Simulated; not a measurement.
## Computed properties of SbAs

```yaml
crystal:
  lattice:
    - [0.00000, 3.27498, 3.27498]
    - [3.27498, 0.00000, 3.27498]
    - [3.27498, 3.27498, 0.00000]
  atoms:
    - { symbol: As, position: [0.00000, 0.00000, 0.00000] }
    - { symbol: Sb, position: [0.25000, 0.25000, 0.25000] }
```

Atom numbers follow the list: As1, Sb2.

The structure comes from a relaxation in the same program, started in the zincblende type, and has space group F-43m. Whether it is a known phase or the ground state wasn't checked.

Spin–orbit coupling is left out, though it moves levels of the heavy atoms by tenths of an eV or more.

Levels of theory: DFT, PBE, all-electron LAPW, scalar-relativistic; DFT, PBE, PAW with the program's default frozen-core files, scalar-relativistic.

For LAPW: a Γ-centred 9×9×9 k mesh, Fermi–Dirac smearing of 0.05 eV, basis error target 0.25 meV/atom, no spin polarisation. PAW takes a cutoff of 420 eV at this cell. The runs share mesh, smearing and spin set-up. Values come from LAPW unless marked.

```json
{
 "Band gap": "none: bands cross the Fermi level, a metal",
 "Density of states at the Fermi level (0.2 eV bin)": "1.13 states/eV per cell",
 "Löwdin charges (with 0.07 e of the cell spilling out of the atomic basis, so their sizes and signs hang on that basis)": "As1 -0.18, Sb2 0.25 e",
 "Bader charges (from the PAW run)": "As1 -0.32, Sb2 +0.32 e",
 "Volume per atom": "35.13 Å³",
 "Pressure at this cell": "0.03 GPa"
}
```

Cost: of two timed runs behind this (inputs of 2 atoms), the shorter took 21 s of wall time and the longer 48 s, on one thread (processor not recorded). The program was a development build.
